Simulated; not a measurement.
input.yaml

```yaml
crystal:
  lattice:
    - [3.2071879645, 0.0, 0.0]
    - [0.0, 3.2071879645, 0.0]
    - [0.0, 0.0, 3.2071879645]
  atoms:
    - { symbol: Lu, position: [0.0, 0.0, 0.0] }
hamiltonian:
  xc: revpbe
  pseudopotentials:
    kind: paw
    paw:
      Lu: "pseudopotentials/Lu.paw"
basis:
  ecutwfc: 420
  fft_grid_basis: typed
kpoints:
  mp_grid: { grid: [11, 11, 11], shift: [0, 0, 0] }
magnetization:
  spin_polarized: false
scf:
  occupations: { method: fermi_dirac, width: 0.1 }
  lower_state_search: "off"
output:
  stress: true
```

Output

```
Engine: dft, aarch64-unknown-linux-gnu
Pseudopotentials: kind: paw
Pseudopotential: Lu, paw, valence charge 25, recommended cutoff 420 eV (normal) 
Functional definition: revPBE
  parameter kappa = 1.245
  parameter beta = 0.06672455060314922
  exchange = pbe_x(kappa = kappa, mu = beta*pi^2/3)
  correlation = pbe_c(beta = beta)
Crystal: 1 atoms, lattice volume = 32.989 Å³
Basis set: ecut = 420 eV, 619 PW (Γ)
Bands: 17, of which v1, the nominal top of the filled ones, is band 13 counted from 1 (12 counted from 0)
Symmetry: 48 space group operations
Space group: Pm-3m (ITA 221), of the structure as read, at distance tolerance 3.2e-5 Å
k-points: 56 of 1331
Non-local potential: Lu, projectors of the file, l = 0: 3, l = 1: 2, l = 2: 2, l = 3: 3
PAW form: soft (Blöchl's): semilocal exchange-correlation on the pseudo side does not see the compensation charge
PAW frozen core: Lu, regenerated for the run's functional, and the local potential with it (the file was generated under x = pbe(κ = 0.804, μ = 0.2195149727645171), c = pbe(β = 0.06672455060314922))
PAW one-centre angular grid: Lu, 590 points (default); XC on 64 Gauss nodes
Initial density: superposition of atomic densities (neutral atoms: chi_scale 0, normalization atom), corrected by the library's trained network
Initial wavefunctions: pseudopotential atomic-orbital guess
Functional: x = revpbe(κ = 1.245, μ = 0.2195149727645171), c = pbe(β = 0.06672455060314922)
SCF iter   1: F=—  HF=-14740.374847 eV  |F-HF|=—  |Δ(HF+E_count)|=         —  Δρ=2.48e-3  dr2=3.09e-3  ethr=1.77e-3  ⟨swp⟩=5.3  Hψ=5276  notcnv=0
SCF iter   2: F=—  HF=-14740.372859 eV  |F-HF|=—  |Δ(HF+E_count)|=   1.99e-3  Δρ=1.91e-3  dr2=9.56e-4  ethr=1.24e-5  ⟨swp⟩=3.4  Hψ=2821  notcnv=0
SCF iter   3: F=—  HF=-14740.370736 eV  |F-HF|=—  |Δ(HF+E_count)|=   2.12e-3  Δρ=7.90e-4  dr2=1.46e-4  ethr=3.82e-6  ⟨swp⟩=2.4  Hψ=1805  notcnv=0
SCF iter   4: F=—  HF=-14740.370536 eV  |F-HF|=—  |Δ(HF+E_count)|=   2.00e-4  Δρ=1.86e-4  dr2=5.44e-6  ethr=5.84e-7  ⟨swp⟩=2.8  Hψ=2059  notcnv=0
SCF iter   5: F=—  HF=-14740.370535 eV  |F-HF|=—  |Δ(HF+E_count)|=   1.66e-6  Δρ=3.82e-5  dr2=2.45e-7  ethr=2.17e-8  ⟨swp⟩=2.7  Hψ=1951  notcnv=0
SCF iter   6: F=-14740.370535 eV  HF=-14740.370535 eV  |F-HF|=3.87e-9  |Δ(HF+E_count)|=   3.81e-8  Δρ=1.25e-5  dr2=1.81e-8  ethr=4.00e-10  ⟨swp⟩=6.3  Hψ=4805  notcnv=0
SCF 1 converged in 6 iterations: F = -14740.370535 eV  dr2 = 1.81e-8
SCF converged after 6 iterations
Free energy (F): -14740.370535 eV
Harris-Foulkes:  -14740.370535 eV  (|F-HF|=3.87e-9)
Internal energy: -14740.307701 eV  (E = F + TS)
E sigma→0 (E₀):  -14740.339118 eV
Entropy (-TS):   -0.062834 eV (-62.834 meV/atom)
Fermi energy:    11.966663 eV
--- Per-component energies (eV) ---
  E_band       = -59.224021
  E_kinetic    = 416.573467
  E_local      = -7155.976801  (includes V_loc(G=0)·N_el)
  E_nonlocal   = 576.890076
  E_hartree    = 3003.925978
  E_xc         = -217.271719
  E_vxc        = -256.606537  (∫ρ·V_xc dr)
  E_paw        = -7383.424535  (= ΣΔE_a)
  E_vpaw       = 352.034362  (= ΣTr[D̂ρ^β])
  E_aug_tail   = 0.000036  (compensation charges beyond the density's cutoff)
  E_ewald      = -3980.909276
  E_core_change = -0.114926  (= ΣΔE_core)
  E_smearing   = -0.062834  (= −TS)
  E_closure    = 0.000000  (closes the sum)
  Σ components = -14740.370535   (vs F -14740.370535, Δ=0.00e0)
--- Stress (GPa, compression-positive) ---
        1.126295       0.000000       0.000000
        0.000000       1.126295       0.000000
        0.000000       0.000000       1.126295
  P = ⅓ Tr σ = 1.1263 GPa (11.263 kbar)
```

Timing: the revPBE equation of state behind this took 1 s of wall time on 2 threads (processor not recorded). The program was a development build.
